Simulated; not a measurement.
## Is this Ca₃Si structure a true minimum?

All numbers below come from an electronic-structure code, DFT PBE, scalar-relativistic, plane waves, PAW. Settings: cutoff 420 eV, Γ-centred mesh 10×10×10 on the computed 4-atom cell, Gaussian smearing of 0.10 eV; no spin polarisation.

The cell below (4 atoms, Pm-3m (No. 221)) is relaxed within its symmetry. It is a trial structure, and others of Ca₃Si can lie lower.

```
CELL_PARAMETERS angstrom
4.83158 0.00000 0.00000
0.00000 4.83158 0.00000
0.00000 0.00000 4.83158
ATOMIC_POSITIONS crystal
Ca 0.00000 0.50000 0.50000
Ca 0.50000 0.00000 0.50000
Ca 0.50000 0.50000 0.00000
Si 0.00000 0.00000 0.00000
```

For the test a repeat of it with 8 atoms was strained at random by about 1.5 %, the atoms were moved at random (σ = 0.10 Å), and all was relaxed without symmetry on a coarse k mesh with 0.1 eV smearing.

For metals, differences of a few meV/atom aren't resolved.

Question: What happens?

Answer: It returns to Pm-3m (No. 221), within 1 meV/atom of the start's energy. So it is a local minimum, stable against the distortions that fit this cell and this draw; softer or longer ones aren't excluded.

Cost: 3 runs of about 4.1 core-minutes in all, on Intel Xeon 6975P-C (Granite Rapids) (shared hosts).